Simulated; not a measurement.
## H started midway between two neighbours in corundum Al2O3, 121 atoms, charge −1

All numbers come from an electronic-structure code (PAW, plane waves, no spin–orbit coupling) at the single k point (¼, ¼, ¼) without its symmetry partners. The atoms were relaxed with PBEsol in a fixed cell; other functionals are single points on those atoms unless said otherwise. The valence top and gap of the host come from its small cell on a dense mesh, with the band extrema sought between the mesh points, lined up by the mean potential, PBEsol gap 6.03 eV, HSE06 (atoms relaxed with HSE06) gap 7.99 eV. The charge correction uses an assumed dielectric constant of 10.

Relaxed structure:

```
Al O H
1.0
     9.54786    0.00000    0.00000
    -4.77393    8.26869    0.00000
     0.00000    0.00000   13.01358
Al O H
48 72 1
Direct
  0.33383 0.16825 0.18685
  0.33345 0.66663 0.18682
  0.83315 0.16727 0.18588
  0.83219 0.66698 0.18684
  0.16770 0.33489 0.01947
  0.16647 0.83393 0.01968
  0.66552 0.33418 0.01948
  0.66622 0.83272 0.01948
  0.16681 0.33526 0.31409
  0.16647 0.83396 0.31558
  0.66520 0.33300 0.31408
  0.66741 0.83364 0.31407
  0.16321 0.33289 0.51865
  0.16645 0.83392 0.51954
  0.66747 0.33166 0.51867
  0.66870 0.83717 0.51862
  0.99992 0.00129 0.35270
  0.99908 0.49999 0.35269
  0.50040 0.00046 0.35271
  0.49981 0.50058 0.37305
  0.00011 0.00066 0.14844
  0.99975 0.50088 0.14843
  0.49952 0.00031 0.14843
  0.49980 0.50063 0.15557
  0.99965 0.99987 0.64914
  0.00054 0.50116 0.64915
  0.49920 0.00076 0.64914
  0.49976 0.50060 0.62870
  0.99950 0.00056 0.85340
  0.99987 0.50033 0.85341
  0.50008 0.00092 0.85341
  0.49983 0.50061 0.84622
  0.33219 0.16759 0.68777
  0.33444 0.66820 0.68775
  0.83312 0.16725 0.68625
  0.83277 0.66593 0.68776
  0.33087 0.16400 0.48320
  0.33209 0.66950 0.48317
  0.83312 0.16726 0.48229
  0.83635 0.66825 0.48317
  0.33338 0.16850 0.98235
  0.33410 0.66705 0.98233
  0.83314 0.16730 0.98216
  0.83192 0.66633 0.98236
  0.16743 0.33426 0.81499
  0.16645 0.83393 0.81595
  0.66615 0.33460 0.81500
  0.66578 0.83297 0.81500
  0.15335 0.00087 0.25067
  0.15002 0.50013 0.24914
  0.65307 0.00014 0.25005
  0.65397 0.50138 0.25236
  0.33292 0.01434 0.08400
  0.33369 0.51432 0.08519
  0.83321 0.01438 0.08378
  0.83292 0.51420 0.08387
  0.00031 0.15437 0.25003
  0.99957 0.65391 0.25062
  0.50035 0.15133 0.24910
  0.49905 0.65405 0.25229
  0.34640 0.34644 0.25237
  0.34648 0.84706 0.25063
  0.84605 0.34732 0.25003
  0.84906 0.85038 0.24912
  0.18029 0.16748 0.08385
  0.18040 0.66747 0.08396
  0.68018 0.16718 0.08374
  0.67962 0.66671 0.08516
  0.17812 0.01043 0.58474
  0.18047 0.51469 0.58453
  0.68032 0.01583 0.58451
  0.69456 0.51293 0.58870
  0.16632 0.18129 0.41734
  0.16509 0.68119 0.41733
  0.66826 0.17896 0.41713
  0.68219 0.69544 0.41314
  0.00966 0.33213 0.41711
  0.01506 0.83526 0.41730
  0.51225 0.31820 0.41318
  0.51391 0.83406 0.41729
  0.01350 0.18117 0.91785
  0.01355 0.68095 0.91807
  0.51337 0.18106 0.91799
  0.51348 0.68039 0.91664
  0.00003 0.34728 0.75121
  0.99929 0.84683 0.75181
  0.50058 0.34721 0.74950
  0.49927 0.84988 0.75273
  0.48613 0.32084 0.08518
  0.48623 0.82017 0.08383
  0.98606 0.32027 0.08376
  0.98611 0.82004 0.08399
  0.48564 0.16714 0.58455
  0.48734 0.68300 0.58865
  0.98450 0.16590 0.58453
  0.98994 0.66902 0.58474
  0.31736 0.30575 0.58869
  0.33132 0.82224 0.58472
  0.83450 0.31998 0.58451
  0.83327 0.81988 0.58448
  0.30503 0.48825 0.41314
  0.31926 0.98536 0.41732
  0.81915 0.48647 0.41730
  0.82146 0.99075 0.41709
  0.32000 0.33452 0.91667
  0.31943 0.83403 0.91808
  0.81920 0.33375 0.91787
  0.81933 0.83374 0.91800
  0.34654 0.00109 0.75179
  0.34565 0.49983 0.74945
  0.84625 0.00034 0.75116
  0.84962 0.50110 0.75272
  0.15053 0.15082 0.75272
  0.15360 0.65388 0.75181
  0.65312 0.15417 0.75119
  0.65321 0.65481 0.74947
  0.16670 0.48702 0.91795
  0.16639 0.98683 0.91805
  0.66593 0.48691 0.91663
  0.66669 0.98689 0.91783
  0.49980 0.50062 0.50089
```

Chemical potentials μ are those of reference phases of the elements at zero temperature by the same functional (the usual solids, diamond for C, grey Sn, and the molecules H2, N2, O2, F2, Cl2, Br2 and S8).

```tsv
functional	E(defect) − E(host) − Σ nμ + q·E_VBM (eV)	monopole (eV)	alignment (eV)	formation energy at E_F = VBM (eV)	moment (μB)	wall time, shared host
PBEsol	7.06	0.19	0.01	7.26	0 (no spin)	21 s on NVIDIA GB300 (relaxation)
HSE06 (atoms relaxed with HSE06)	8.47	0.19	0.01	8.67	0 (no spin)	58 s on NVIDIA GB300 (relaxation)
```

HSE06 (atoms relaxed with HSE06) one-electron levels near the gap (the ten most localised at most), from the host's valence top, not corrected for the charge's images:

```csv
level (eV),spin,filling,atoms sharing it,element of the atom with most weight
3.06,both,2.00,3.8,H
```

All elements are taken at their own reference at once; growth conditions shift these energies, within the limits that competing phases set.

One k point and a cell of this size can leave errors of several tenths of an eV in such numbers.
